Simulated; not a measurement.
Polymorphs of Be₃TeO₂

Level of theory: DFT PBE, scalar-relativistic, plane waves, PAW. All cells share a 420 eV cutoff and Γ-centred k meshes spaced at most about 0.3 Å⁻¹ (about 0.25 or finer for metals, 2π included). No spin polarisation.

Formation energies are uncorrected and refer to the elements' standard structures at the same level (O₂ as a molecule).

These are static total energies at zero pressure. Only the structures computed here compete, so a lower one can exist. Weakly bound directions are ill-defined at this level, which has no dispersion term (P6/mmm at 24.3 Å³/atom, Cmmm, P4/mmm, P4mm at 13.7 Å³/atom, P6/mmm at 25.3 Å³/atom), and this can change margins and order among such cells. These runs have no spin–orbit coupling, which can matter for Te. Kohn–Sham gaps at this level usually fall short of measured ones. The missing spin–orbit coupling can work the other way here. The reference form of Te is held partly by dispersion forces, which this level lacks.

Invented guesses were relaxed alike, and ends that match in structure were merged. ΔE counts from the first row. Coordination counts O or Te atoms around Be (for each partner element, those within 1.25 times its shortest distance or 1.15 times the sum of covalent radii, where it is the nearest in units of that sum or under 1.3; a plus sign parts groups by distance over the sum of covalent radii; the shortest distance is added where it exceeds 1.18 times the sum of covalent radii; a slash parts the counts of unlike sites). The ends were matched against large subsets of the Crystallography Open Database and the Materials Project, so a missing match doesn't prove that a structure is unreported.

| # | reached from | type and space group | atoms | Å³/atom | coordination | ΔE (meV/atom) | gap on mesh (eV) | in databases |
| --- | --- | --- | --- | --- | --- | --- | --- | --- |
| 1 | random cell | P6/mmm (No. 191) | 6 | 24.3 | Be 2+2 | 0 | 2.55 | no match |
| 2 | random cell | P4mm (No. 99) | 6 | 14.3 | Be 1+2/6 | 425 | 0.00 | no match |
| 3 | LaAl2Ag3 type (Cmmm) | Cmmm (No. 65) | 6 | 13.8 | Be 4 | 529 | 0.00 | no match |
| 4 | random cell | P4/mmm (No. 123) | 6 | 26.3 | Be 2/2 from 2.8 Å | 676 | 0.00 | no match |
| 5 | random cell | P4mm (No. 99) | 6 | 13.7 | Be 2+2/2+4 | 924 | 0.86 | no match |
| 6 | LaZn3Ni2 type (P6/mmm) | P6/mmm (No. 191) | 6 | 10.3 | Be 8 from 2.0 Å | 951 | 0.00 | no match |
| 7 | Zr2FeCo3 type (R-3m) | R-3m (No. 166) | 6 | 11.7 | Be 2 from 2.8 Å | 1760 | 0.00 | no match |
| 8 | random cell | P6/mmm (No. 191) | 6 | 25.3 | Be 2 | 2180 | 0.00 | no match |

The lowest: Space group P6/mmm (No. 191), hexagonal, a = 5.404 Å, c = 5.764 Å. Be has 2 O at 1.56 Å, 4 Be at 2.70 Å and 2 Te at 2.70 Å; Te is surrounded by 6 Be at 2.70 Å and 6 O at 3.12 Å; around O lie 3 Be at 1.56 Å, 3 O at 3.12 Å and 3 Te at 3.12 Å. Its energy over the elements is −1.448 eV/atom. A negative formation energy is needed for stability but isn't enough: competing phases decide. An observed structure of this formula, if there is one, may be missing.

```
CELL_PARAMETERS angstrom
5.40428 0.00000 0.00000
-2.70214 4.68025 0.00000
0.00000 0.00000 5.76355
ATOMIC_POSITIONS crystal
Be 0.50000 0.00000 0.50000
Be 0.00000 0.50000 0.50000
Be 0.50000 0.50000 0.50000
Te 0.00000 0.00000 0.50000
O 0.33333 0.66667 0.50000
O 0.66667 0.33333 0.50000
```

The second: Space group P4mm (No. 99), tetragonal, a = 3.728 Å, c = 6.176 Å. Be on a site of symmetry 2mm is surrounded by 1 O at 1.44 Å and 2 Te at 2.44 Å; Be on a site of symmetry 4mm is surrounded by 4 O at 1.88 Å, 4 Be at 2.51 Å, 1 Te at 2.92 Å and 1 Te at 3.25 Å; Te has 4 Be at 2.44 Å; O is surrounded by 1 Be at 1.44 Å and 2 Be at 1.88 Å. Counting O or Te atoms around Be, the first has Be 2+2 and the second has Be 1+2/6. Cells relaxed within their symmetry can be saddle points. Some types were kept out of the candidates beforehand, so the set may lack a known form.
